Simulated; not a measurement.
Relaxed sheet of Y₂C (a trial structure of the M2X type):

```
CELL_PARAMETERS angstrom
3.52153 0.00000 0.00000
-1.76077 3.04974 0.00000
0.00000 0.00000 30.00000
ATOMIC_POSITIONS crystal
Y 0.33333 0.66667 0.54515
Y 0.66667 0.33333 0.45485
C 0.00000 0.00000 0.50000
```

Method: DFT PBE+D3(BJ), scalar-relativistic, plane waves, PAW. Cutoff 420 eV; k points 15×15×1 on the computed 3-atom cell (Γ-centred); Gaussian smearing, width 0.10 eV; no spin polarisation. No periodic images along c.

Atoms relax at each strain; stress is positive in compression. Unstrained: gap none (metal or semimetal), thickness 2.709 Å.

Question: How does it respond to strain along x (y held) of -2, +2, +5 %?

Answer:
| strain (%) | ΔE (meV/cell) | σxx (N/m) | σyy (N/m) | gap | thickness (Å) |
| --- | --- | --- | --- | --- | --- |
| -2 | 11.6 | 1.83 | 0.38 | none (metal or semimetal) | 2.727 |
| +2 | 11.6 | -1.62 | -0.36 | none (metal or semimetal) | 2.689 |
| +5 | 66.3 | -3.69 | -0.83 | none (metal or semimetal) | 2.658 |

Wall-clock times with 3 atoms in the input, where recorded: PBE+D3(BJ) cell relaxation, 52 s; PBE+D3(BJ) relaxation (3 runs), 55 to 84 s each. They ran on one thread (processor not recorded). Each time covers all that its run computed. The program was a development build.
